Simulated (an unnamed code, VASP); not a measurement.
## TiO in VASP and in the unnamed code

```
Ti O
1.0
     3.00939    0.00000    0.00000
     0.00000    3.00939    0.00000
     0.00000    0.00000    3.68042
Ti O
1 1
Direct
  0.00000 0.00000 0.00000
  0.00000 0.00000 0.50000
```

The cell was built by a generator and needn't be a form met in nature.

Alike in both runs: task relaxation of cell and atoms; functional BLYP; k mesh 9 × 9 × 7; occupations fermi-dirac, width 0.05 eV; no spin polarisation.

```csv
,VASP,unnamed code
version,VASP 6.6.1,unnamed code
potentials or method,"VASP PAW PBE potentials, release 64 (Ti_sv, O)",unnamed-code PAW
plane-wave cutoff (eV),600,420
valence electrons in the cell,18,18
```

VASP gave:

| Quantity | Value |
| --- | --- |
| gap on the k mesh at the Fermi level, each at its own relaxed structure (eV) | none |
| relaxed volume (Å³/atom) | 17.50 |
| relaxed cell length with the largest relative difference (Å) | 3.710 |
| energy change over the relaxation (meV/atom) | -7 |

**Question.** Estimate the unnamed code's values.

**Answer.** gap on the k mesh at the Fermi level, each at its own relaxed structure (eV): none; relaxed volume (Å³/atom): 17.51; relaxed cell length with the largest relative difference (Å): 3.703; energy change over the relaxation (meV/atom): -6.

A gap of «none» marks a metal or a gap that the smearing closes.

Caveats: semilocal functionals often make such compounds metallic where correlation or magnetic order opens a gap, which also shifts bond lengths; the PAW data sets were made with another functional, which shifts forces and pressure a little (VASP); the plane-wave basis is chosen anew once the cell has moved, so the energies of steps on either side of that aren't comparable (unnamed code); the pressure holds a Pulay correction of +0.4 GPa for the finite cutoff (unnamed code); the PAW data sets come from PBE, with cores solved anew for the run's functional, which leaves a small shift of forces and pressure (unnamed code).

How long it took:

- unnamed code: 8.3 s of wall time on 2 threads of an Arm Neoverse V2, started by `dft run input.yaml --threads 2 --pin off --max-ram 5632MiB --backend cpu --events-out ev --progress --plain --runs-dir out`.

Each time is that of a single run on a host shared with other jobs, which can slow it. The unnamed code's time covers its whole relaxation, of 8 steps. The unnamed code was a development build.
